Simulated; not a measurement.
System: Hf2Ni7, a cell derived from the structure in space group 12 by a strain and random displacements, 9 atoms in the cell.

```
CELL_PARAMETERS angstrom
4.45186 0.04730 -0.07043
2.18435 -3.99570 -0.08007
1.75033 -0.04832 -5.82510
ATOMIC_POSITIONS crystal
Hf 0.93878 0.88893 0.69651
Hf 0.15375 0.86904 0.15550
Ni 0.53805 0.39924 0.40877
Ni 0.05991 0.35947 0.40749
Ni 0.26518 0.21215 0.75446
Ni 0.84182 0.55709 0.07019
Ni 0.51039 0.18978 0.06646
Ni 0.59606 0.52568 0.74117
Ni 0.53887 0.88103 0.41891
```

Computed with PBE, plane waves, PAW datasets (generated soft set 1).

Cutoff 420 eV; k-mesh 3×3×2 Γ-centred; Fermi–Dirac smearing of 0.15 eV; starting moments Ni3 2, Ni4 2, Ni5 2, Ni6 2, Ni7 2, Ni8 2, Ni9 2 μB; no spin–orbit coupling.

As given, the pressure is 29.10 GPa.

| atom | Fx (eV/Å) | Fy (eV/Å) | Fz (eV/Å) | moment (μB) |
| --- | --- | --- | --- | --- |
| Hf1 | -0.307 | 0.811 | 0.528 | 0.00 |
| Hf2 | -0.286 | -0.227 | 0.829 | 0.00 |
| Ni3 | -0.596 | 1.339 | 0.278 | 0.00 |
| Ni4 | -0.566 | -1.029 | -0.312 | 0.00 |
| Ni5 | -0.699 | 0.023 | -0.685 | 0.00 |
| Ni6 | -0.046 | 0.538 | 0.716 | 0.00 |
| Ni7 | 0.741 | -0.634 | 0.094 | 0.00 |
| Ni8 | 0.482 | -0.823 | -1.592 | 0.00 |
| Ni9 | 1.277 | 0.001 | 0.144 | 0.00 |

(1) The cell is scaled to 98 % of its volume at fixed fractional coordinates. What happens?

Results:

(1) The pressure increases by 6.438 GPa to 35.534 GPa, a clamped-ion bulk modulus of about 319 GPa at this volume, and the free energy changes by +46.4 meV/atom.

```csv
atom,Fx (eV/Å),Fy (eV/Å),Fz (eV/Å),moment (μB)
Hf1,-0.315,0.870,0.575,0.00
Hf2,-0.328,-0.241,0.869,0.00
Ni3,-0.636,1.419,0.306,0.00
Ni4,-0.598,-1.093,-0.327,0.00
Ni5,-0.753,0.036,-0.753,0.00
Ni6,-0.054,0.577,0.795,0.00
Ni7,0.798,-0.676,0.119,0.00
Ni8,0.521,-0.891,-1.728,0.00
Ni9,1.365,0.000,0.144,0.00
```

The stress includes the program's correction for the finite plane-wave basis.

All starting moments vanished in the run, so it ended non-magnetic; a magnetic state may lie lower. The k-mesh is coarse, so these values belong to this mesh and can lie far from the converged ones.
